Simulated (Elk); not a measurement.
Bands of ThTe

```yaml
crystal:
  lattice:
    - [3.85137, 0.00000, 0.00000]
    - [0.00000, 3.85137, 0.00000]
    - [0.00000, 0.00000, 3.85137]
  atoms:
    - { symbol: Th, position: [0.50000, 0.50000, 0.50000] }
    - { symbol: Te, position: [0.00000, 0.00000, 0.00000] }
```

Atom numbers follow the list: Th1, Te2.

The conventional cell has a = 3.851 Å, b = 3.851 Å, c = 3.851 Å, α = 90.00°, β = 90.00°, γ = 90.00°. Around Th (atom 1) lie 8 Te at 3.34 Å. Te (atom 2) has 8 Th at 3.34 Å as nearest neighbours.

The cell was built from the prototype and relaxed in the same program, and has space group Pm-3m; it needn't be a known or the stable phase.

No spin–orbit coupling, which matters for the heavy atoms here.

Theory: DFT, PBE, all-electron APW+lo, Dirac cores, scalar-relativistic bands in Elk 11.2.3 with local patches.

Numerical set-up: a Γ-centred 9×9×9 k mesh, Fermi–Dirac smearing of 0.0544 eV, R·Kmax = 8 on the mean sphere radius, lmax = 10, no spin polarisation; local orbitals for empty d or f shells were added to the species files; no run of a second program bears this one out, and levels, gaps and moments can depend on Elk's basis and start.

Points in fractions of the reciprocal vectors of this cell: Γ (0, 0, 0), X (0, 0.5, 0), M (0.5, 0.5, 0), R (0.5, 0.5, 0.5). The path joins them by straight lines in the order Γ–X–M–Γ–R–X–R–M; legs that retrace an earlier one aren't tabulated. Energies are in eV from the Fermi level.

(1) List the levels at X between -5 and 5 eV.

(2) List the levels at Γ between -5 and 5 eV.

(3) List the levels at M between -5 and 5 eV.

(4) What is the band gap?

Answers

(1) -2.89 (×2), -1.11, 0.29, 1.15, 1.36 (×2), 1.54, 2.18 (×2), 3.81, 4.29.

(2) -2.06 (×2), -2.01 (×3), 1.34 (×3), 1.44, 1.80, 2.71 (×3), 3.25 (×3).

(3) -4.07 (×2), -1.86, -1.85, 0.89 (×2), 1.24, 1.25 (×2), 1.92 (×2), 2.13, 2.22, 2.98.

(4) none: bands cross the Fermi level, a metal.

Cost: a run of the Elk calculation behind this (2 atoms in its input) took 64 s of wall time on one thread of Intel Xeon 6975P-C (Granite Rapids). Launch command: `OMP_NUM_THREADS=1 elk`. The host was shared, so the time is rough.
